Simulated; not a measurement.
# Structure relaxation of Be₅Pd

Theory: DFT PBE, scalar-relativistic, plane waves, PAW. Cutoff 420 eV, Γ-centred k mesh, Gaussian smearing, no spin polarisation in the final step.

Be₅Pd was placed on the CaCu5 structure type (P6/mmm, No. 191), with Pd in place of Ca, Be in place of Cu, at a guessed volume.

```yaml
crystal:
  lattice:
    - [4.29925, 0.00000, 0.00000]
    - [-2.14962, 3.72326, 0.00000]
    - [0.00000, 0.00000, 3.45294]
  atoms:
    - { symbol: Be, position: [0.33333, 0.66667, 0.00000] }
    - { symbol: Be, position: [0.66667, 0.33333, 0.00000] }
    - { symbol: Be, position: [0.50000, 0.00000, 0.50000] }
    - { symbol: Be, position: [0.50000, 0.50000, 0.50000] }
    - { symbol: Be, position: [0.00000, 0.50000, 0.50000] }
    - { symbol: Pd, position: [0.00000, 0.00000, 0.00000] }
```

Steps on the 12×12×12 mesh (6 atoms). 3 of 5 steps are shown, and the free energy counts from the last. Trial steps that were taken back and renewals of the plane-wave basis can be among the rows.

| step | ΔF (meV/atom) | V (Å³/atom) | P (GPa) |
| --- | --- | --- | --- |
| 1 | 6.6 | 9.21 | -1.25 |
| 2 | 0.0 | 9.13 | 0.26 |
| 5 | 0.0 | 9.15 | 0.00 |

A final relaxation ran on a 12×12×12 mesh. The relaxed crystal, P6/mmm (No. 191):

Space group P6/mmm (No. 191). a = 4.241 Å, b = 4.241 Å, c = 3.524 Å, α = 90.00°, β = 90.00°, γ = 120.00°
```csv
atom,site,symmetry,x,y,z
Be,2c,-6m2,0.3333,0.6667,0.0000
Be,3g,mmm,0.5000,0.0000,0.5000
Pd,1a,6/mmm,0.0000,0.0000,0.0000
```

For Be₅Pd, the volume per atom is 9.15 Å³, the density is 4.58 g/cm³ and the energy over the elements is -0.22 eV/atom. The gap on the 12×12×12 mesh is 0 eV (a metal).

Formation energies are uncorrected and refer to the elements' standard structures at the same level.

The final run used a 12×12×12 mesh on its 6-atom cell and 0.10 eV smearing. The k mesh leaves about 4 meV/atom of noise in metals.

A structure relaxed within its symmetry needn't be a true minimum.

Cost: 2 runs of about 0.69 core-minutes in all, on Arm Neoverse V2 (shared hosts).